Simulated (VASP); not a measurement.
# CH₃F, anharmonic free energy of a molecule in internal coordinates: which settings are enough?

CH₃F, molecule in box, 5 atoms in the cell. PBE, thermodynamic integration from a harmonic reference in internal coordinates; PAW potentials C, F, H (PBE set). VASP 6.6.1.

Wanted: anharmonic free energy within 3 meV a molecule.

Temperature (K): 300; Force field (from an earlier run): trained on the fly.

POSCAR:
```
H3CF
   1.00000000000000
     8.5000000000000000    0.0000000000000000    0.0000000000000000
     0.0000000000000000    8.0000000000000000    0.0000000000000000
     0.0000000000000000    0.0000000000000000    8.0000000000000000
  C               F               H
     1     1     3
Direct
     0.4869680055052489    0.5029389564835448    0.4867316200645000
     0.5410662625819769    0.3370370101907400    0.4785921055898831
     0.3577297535150781    0.5015841746891723    0.4911433187724162
     0.5278883349417427    0.5701270973165284    0.3750137410865825
     0.5347711634559591    0.5615940213200159    0.6001629544866236
```

The series start from Coupling points: 3; Time per coupling point (ps): 10. Each series keeps the choices made before it, and each single choice may use up half of a tolerance.

## Coupling points

| Coupling points | Anharmonic free energy (meV a molecule) | Time (s) |
|---|---|---|
| 1 | 0.4 | 8.4 |
| 3 | 0.2 | 23 |
| 5 | 0.5 | 35 |
| 8 (reference) | 0.6 | 52 |

Chosen: 1, the loosest value from which every tighter one stays within half of the tolerance.

## Time per coupling point (ps)

| Time per coupling point (ps) | Anharmonic free energy (meV a molecule) | Time (s) |
|---|---|---|
| 1 | 1.8 | 1.3 |
| 3 | -1.0 | 2.2 |
| 10 | 0.4 | 8.4 |
| 40 | 1.3 | 22 |
| 150 (reference) | 0.9 | 78 |

Chosen: 10.

## All choices together

| Input | Anharmonic free energy (meV a molecule) | Time (s) |
|---|---|---|
| chosen settings | 0.4 | 8.4 |
| reference settings throughout | 0.7 | 814 |

The tolerance is met.

## The input

INCAR:
```
SYSTEM = H3CF
PREC = Normal ; ENCUT = 400
ISYM = 0 ; ISMEAR = 0
SIGMA = 0.05 ; LWAVE = .FALSE.
LCHARG = .FALSE. ; ML_LMLFF = .TRUE.
ML_MODE = run ; NWRITE = 0
IBRION = 0 ; ISIF = 2
TEBEG = 300 ; POTIM = 0.7
RANDOM_SEED = 74444 0 0 ; MDALGO = 1
ANDERSEN_PROB = 0.014 ; TILAMBDA = 0.5
NSW = 14290 ; ML_OUTBLOCK = 10
```

KPOINTS:
```
k-points
0
Gamma
  1 1 1
```

ICONST:
```
R 1 4 3
R 1 5 3
R 1 3 3
R 1 2 3
A 4 1 5 3
A 4 1 3 3
A 4 1 2 3
A 5 1 3 3
A 5 1 2 3
A 3 1 2 3
```

Commands:
```
cat potpaw_PBE.64/C/POTCAR potpaw_PBE.64/F/POTCAR potpaw_PBE.64/H/POTCAR > POTCAR
cp ../ML_FF ML_FF
cp ../HESSEMAT HESSEMAT
cp ../POSCAR.min POSCAR
mpirun -np 4 vasp_gam > vasp.out
```

Limits: ML_FF is the force field of an earlier training run on this subject; POSCAR.min is its relaxed minimum; HESSEMAT holds the Hessian at that minimum; the nuclei move classically; forces come from a force field fitted to DFT on this subject alone; the box is small, so the result also holds how the molecule's energy changes with its orientation towards its periodic images, which isn't anharmonicity.

The chosen input took VASP 6.6.1 8.4 s on 4 cores (Intel Xeon 6975P-C (Granite Rapids)), a shared host.
